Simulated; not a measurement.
**BePt: convergence with xc grid**

Input of the first run (xc grid 1); the others differ in this setting and in those tied to it:

Contents of input.yaml:

```yaml
crystal:
  lattice:
    - [1.37571889, -1.9463064, 0.0]
    - [1.37571889, 1.9463064, 0.0]
    - [0.0, 0.0, 3.90828862]
  atoms:
    - { symbol: Be, position: [-0.021149, -0.020753, -0.002833] }
    - { symbol: Pt, position: [0.522356, 0.484707, 0.499496] }
hamiltonian:
  xc: lda
  pseudopotentials: { kind: paw, level: accurate }
kpoints:
  mp_grid: { grid: [8, 8, 5] }
scf:
  occupations: { method: fermi_dirac, width: 0.1 }
output:
  forces: true
  stress: true
  eigenvalues: true
basis:
  xc_grid: 1
```

Potentials or basis: built-in PAW earlier set.

Run with:

```console
$ dft run input.yaml --threads 2 --pin off --max-ram 5632MiB --backend cpu --events-out ev --progress --plain --runs-dir out
```

The cell isn't the ideal one: atoms moved at random, drawn with an rms of 0.05 Å.

The cell was built by a generator and needn't be a form met in nature.

Hardware: 2 threads of Intel(R) Xeon(R) 6975P-C (Granite Rapids) (shared host).

| xc grid | energy less the tightest run, at zero smearing (meV/atom) | SCF cycles | CPU time (s) | peak memory (GiB) |
| --- | --- | --- | --- | --- |
| 1 | 0.00 | 8 | 11 | 0.51 |
| 2 | 0.00 | 8 | 10 | 0.53 |
| 3 | 0.00 | 8 | 9.4 | 0.53 |
| 4 | 0.00 | 8 | 11 | 0.58 |
| 5 | 0.00 | 8 | 11 | 0.65 |

Against the tightest run, the energy stays within 1 meV/atom from 1 on. The tightest run that finished is the yardstick and may itself not be fully converged.

 The run has no spin-orbit coupling, so splittings on Pt are missing.
